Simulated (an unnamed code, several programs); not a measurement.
SrTe built on the NiAs prototype, relaxed with PBE in the unnamed code (plane waves, PAW): the symmetry is P6_3/mmc (No. 194, hexagonal); a = 4.670 Å, c = 8.134 Å in the conventional setting, 38.40 Å³ an atom. Sr has 6 Te at 3.38 Å; Te has 6 Sr at 3.38 Å. The cell was then scaled with its shape and fractional coordinates held, which makes it stiffer than a relaxed compression. Computed, not measured; no magnetism was allowed, and whether the structure is a known phase isn't checked.

```csv
V (Å³/atom),E (meV/atom)
36.095,15.69
38.399,0.00
39.551,3.19
40.703,12.32
```

**Question.** Pass a cubic E = c₀ + c₁u + c₂u² + c₃u³, with u = V − 38.687 Å³, through these points.

**Answer.** c₀ = 0.18, c₁ = +1.374, c₂ = 2.538, c₃ = -0.1158 (meV and Å³).

**Question.** Where is the minimum, and what bulk modulus follows?

**Answer.** dE/du = 0 at u = -0.266, so V₀ = 38.42 Å³. B = V₀ d²E/dV² = 38.42 × (2c₂ + 6c₃u) = 38.42 × 5.261 = 202 meV/Å³, and 1 meV/Å³ is 0.16022 GPa: 32 GPa. A third-order Birch-Murnaghan fit to all five points gives 38.42 Å³ and 32 GPa.

**Question.** Predict the energy and the pressure at the withheld volume, 37.247 Å³.

**Answer.** With u = -1.440: E ≈ 3.81 meV and P = −dE/dV ≈ +1.07 GPa. The run gives 3.77 meV and, from its stress, +1.06 GPa.

Run times: 5 of the runs behind this (PBE single point; inputs of 4 atoms) took 3.3 to 3.7 s of wall time each (median 3.5 s), on 2 threads of Arm Neoverse V1. Launch command: `dft run input.yaml --threads 2 --pin off --max-ram 2764MiB --backend cpu --events-out ev --progress --plain --runs-dir out`. The hosts were shared, so the times are rough. The unnamed code was a development build.
